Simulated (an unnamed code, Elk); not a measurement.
**Core holes on Pd in elemental Pd**

```xyz
8
Lattice="0.0000 3.9470 3.9470 3.9470 0.0000 3.9470 3.9470 3.9470 0.0000" Properties=species:S:1:pos:R:3 pbc="T T T"
Pd    0.0000    0.0000    0.0000
Pd    1.9735    1.9735    0.0000
Pd    1.9735    0.0000    1.9735
Pd    3.9470    1.9735    1.9735
Pd    0.0000    1.9735    1.9735
Pd    1.9735    3.9470    1.9735
Pd    1.9735    1.9735    3.9470
Pd    3.9470    3.9470    3.9470
```

The cell is held at a set volume and isn't relaxed, so it needn't be at zero pressure.

Computed with Elk 11.2.3 (with local patches); functional PBE, scalar-relativistic. Settings: a Γ-centred 6×6×6 k mesh, Fermi–Dirac smearing of 0.082 eV, R·Kmax = 7, lmax = 8, sphere radii Pd 2.50 bohr, no spin polarisation. Methods: all-electron APW+lo with Dirac cores.

Elk's basis wasn't converged run by run.

Part or all of an electron is taken from a core state of atom 1 (Pd) and put into the lowest empty bands, so the cell stays neutral. The hole repeats at 5.6 Å and is shared by both spins, which makes its energy higher than that of a spin-polarised hole, most of all for deep s shells.

```csv
hole,ground-state level below the Fermi level (eV),ΔE per electron (eV),level below the new Fermi level (eV),valence charge drawn into the sphere (e)
0.50 in 3d5/2,322.09,327.36,333.00,?
1.00 in 3d5/2,322.09,332.99,344.76,?
```

Task: Fill in "valence charge drawn into the sphere (e)" for the row "0.50 in 3d5/2".

Result: 0.544.

Task: Give the missing entry: row "1.00 in 3d5/2", column "valence charge drawn into the sphere (e)".

Result: 1.012.

Task: Which two entries should agree by Slater's transition-state argument, and do they?

Result: The level at half a hole and the energy of the whole hole: 333.00 against 332.99 eV, a difference of 0.01 eV. The whole hole costs 10.9 eV more than the depth of the ground-state level.

Task: What does the unnamed code give on PAW files with a hole dataset, in the same cell and mesh (cutoff 420 eV, files made under PBE, valence with spin)?

Result: 3d 334.60 eV. For p, d and f shells these are weighted means of the spin–orbit lines, which lie above the line of higher j. The two programs treat the hole's spin and the core's relativity in different ways, so their absolute values needn't agree.

Task: Replace the atom by Ag (the equivalent core). How alike is the screening?

Result: The sphere gains 1.028 e over the ground state, against 1.012 e of valence charge with the whole hole.

The f density of states in the atom's sphere (states/eV, from each run's Fermi level), which dipole absorption from the hole's shell reaches:

```tsv
E (eV)	ground state	whole hole	Z+1
-1.0	0.009	0.013	0.013
-0.5	0.007	0.009	0.009
0.0	0.004	0.002	0.002
0.5	0.001	0.001	0.001
1.0	0.001	0.001	0.001
1.5	0.001	0.001	0.001
2.0	0.001	0.001	0.001
2.5	0.001	0.001	0.001
3.0	0.001	0.001	0.001
3.5	0.001	0.002	0.002
4.0	0.002	0.002	0.002
4.5	0.002	0.002	0.002
5.0	0.002	0.002	0.002
5.5	0.002	0.002	0.002
6.0	0.003	0.003	0.003
6.5	0.002	0.002	0.002
7.0	0.002	0.002	0.002
7.5	0.005	0.005	0.005
8.0	0.008	0.008	0.008
8.5	0.010	0.008	0.008
9.0	0.006	0.004	0.004
9.5	0.003	0.003	0.003
```

Wall-clock with 8 atoms in the input: unnamed code, 20 s on 2 threads of AMD EPYC 7R43 (Zen 3). The hosts were shared, and the unnamed code was a development build.
